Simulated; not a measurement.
Fluorite BeBr₂, relaxed with r2SCAN, was run in a plane-wave code under altered settings. All numbers are computed, without spin polarisation but where a row says otherwise.

```xyz
3
Lattice="0.0000 3.2383 3.2383 3.2383 0.0000 3.2383 3.2383 3.2383 0.0000" Properties=species:S:1:pos:R:3 pbc="T T T"
Be    0.0000    0.0000    0.0000
Br    1.6191    1.6191    1.6191
Br    4.8574    4.8574    4.8574
```

The base run's other keys:
```yaml
kpoints:
  mp_grid: { grid: [4, 4, 4] }
hamiltonian:
  xc: hse06
scf:
  occupations: { method: fixed }
  n_extra_bands: 4
```

It takes 13 iterations with 1363 plane waves at 420 eV and 8 k points, and leaves a mean stress of -0.94 GPa. The gap over this mesh is 1.080 eV.

Outcomes, with energy and stress as changes against the base:
```tsv
setting	outcome	ΔF (meV/atom)	Δ mean stress (GPa)	gap on the mesh (eV)	iterations
PBE hybrid, exx coeff 0.1, omega 0.3 1/Å	converged	–	+0.7	0.489	13
scf.exx.q_mesh: [3, 3, 3]	refused	–	–	–	–
PBE hybrid, exx coeff 0.15, omega 0.5 1/Å	converged	–	+0.7	0.478	13
PBE hybrid, exx coeff 0.4, omega 0.2078 1/Å	converged	–	-0.6	1.650	16
accuracy: low	converged	0.0	0.0	1.080	13
```
A dash marks a value that wasn't obtained or can't be compared. Stress is positive in compression.

- PBE hybrid, exx coeff 0.1, omega 0.3 1/Å. That is 10 % exact exchange, screened with ω = 0.3 1/Å, against HSE06's 25 % screened at 0.208 1/Å. The mean stress moves by +0.7 GPa and the gap on the mesh by -0.591 eV (to 0.489). Totals of different functionals aren't comparable.
- scf.exx.q_mesh: [3, 3, 3]. It is rejected at once. Error: invalid value for `scf.exx.q_mesh`: must divide elementwise kpoints.mp_grid.grid
- PBE hybrid, exx coeff 0.15, omega 0.5 1/Å. That is 15 % exact exchange, screened with ω = 0.5 1/Å, against HSE06's 25 % screened at 0.208 1/Å. The mean stress moves by +0.7 GPa and the gap on the mesh by -0.602 eV (to 0.478). Totals of different functionals aren't comparable.
- PBE hybrid, exx coeff 0.4, omega 0.2078 1/Å. That is 40 % exact exchange, screened with ω = 0.2078 1/Å, against HSE06's 25 % screened at 0.208 1/Å. The mean stress moves by -0.6 GPa and the gap on the mesh by +0.570 eV (to 1.650). Totals of different functionals aren't comparable.

Within 1 meV an atom, 0.1 GPa and 0.005 eV of the base stay: accuracy: low.

Spin-orbit coupling is left out.

The stress of a hybrid is loosely converged in these runs.

The meshes of the hybrids are coarse, so their gaps aren't converged to the digits shown.

Cost: 5 of the runs behind this (inputs of 3 atoms) needed 31 to 46 s of wall time each (median 40 s), on 4 threads (processor not recorded). Among them: HSE06 single point, 46 s. Launch command: `dft run input.yaml --threads 4 --pin off --max-ram 3686MiB --backend cpu --events-out ev --progress --plain --runs-dir out`. The program was a development build.
